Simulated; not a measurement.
Single point with r2SCAN, no spin polarisation. Cutoff 500 eV, PAW datasets, 6×6×6 Γ-centred k mesh, fermi-dirac filling (width 0.0546 eV).

Computed maps in the lattice plane spanned by a (left to right, 6.75 Å, 20 points from zero) and b (bottom to top, 6.75 Å, 20 points from zero), 90° apart, at height 0.000 along c. The fields are smooth PAW ones with compensation charges, not the true ones near nuclei.

Valence density. Digits on a logarithmic scale: 0 up to 0.03 e/Å³, each further digit a factor of 1.6, 9 from 1.3 e/Å³ up:
```
99853222222222223589
98655553222223555568
65569996322236999655
33599999521259999953
22599999522259999952
12599999533359999952
22369996556556999632
22235555689865555322
22222235899985322222
22211236999996321122
22222235899985322222
22235555689865555322
22369996556556999632
12599999533359999952
22599999522259999952
33599999521259999953
65569996322236999655
98655553222223555568
99853222222222223589
99963211222221123699
```

ELF. Ten even steps from '0' (0.02) to '9' (0.86):
```
79950000123210000599
99601320011100231069
75039995000005999305
10199999200029999910
00399899300039989930
00299999101019999920
00059993057503999500
11002310699960132001
32100005997995000012
33100017972797100013
32100005997995000012
11002310699960132001
00059993057503999500
00299999101019999920
00399899300039989930
10199999200029999910
75039995000005999305
99601320011100231069
79950000123210000599
27971000133310001797
```

Problem. The cell is Ca3GeO. Which atoms lie within 0.2 Å of this plane, and where (fractions of a and b)?

Solution. Ca at (0.26, 0.26), Ca at (0.24, 0.74), Ca at (0.74, 0.74), Ca at (0.76, 0.26), O at (0.00, 0.00), O at (0.50, 0.50). The whole cell:
```
Ca Ge O
1.0
     0.00000    6.74740    0.00000
     6.74740    0.00000    0.00000
     3.37370    3.37370   -4.77122
Ca Ge O
6 2 2
Direct
  0.25000 0.23180 0.50000
  0.75000 0.76820 0.50000
  0.26433 0.26433 0.97134
  0.23567 0.73567 0.02866
  0.73567 0.73567 0.02866
  0.76433 0.26433 0.97134
  0.25000 0.76130 0.50000
  0.75000 0.23870 0.50000
  0.00000 0.00000 0.00000
  0.50000 0.50000 0.00000
```

Origin: a known structure type with other elements, at an estimated volume, so it need not be a known compound.

Time and hardware: the run behind this (10 atoms in its input) needed 3.4 min of wall time on one thread (processor not recorded). The program was a development build.
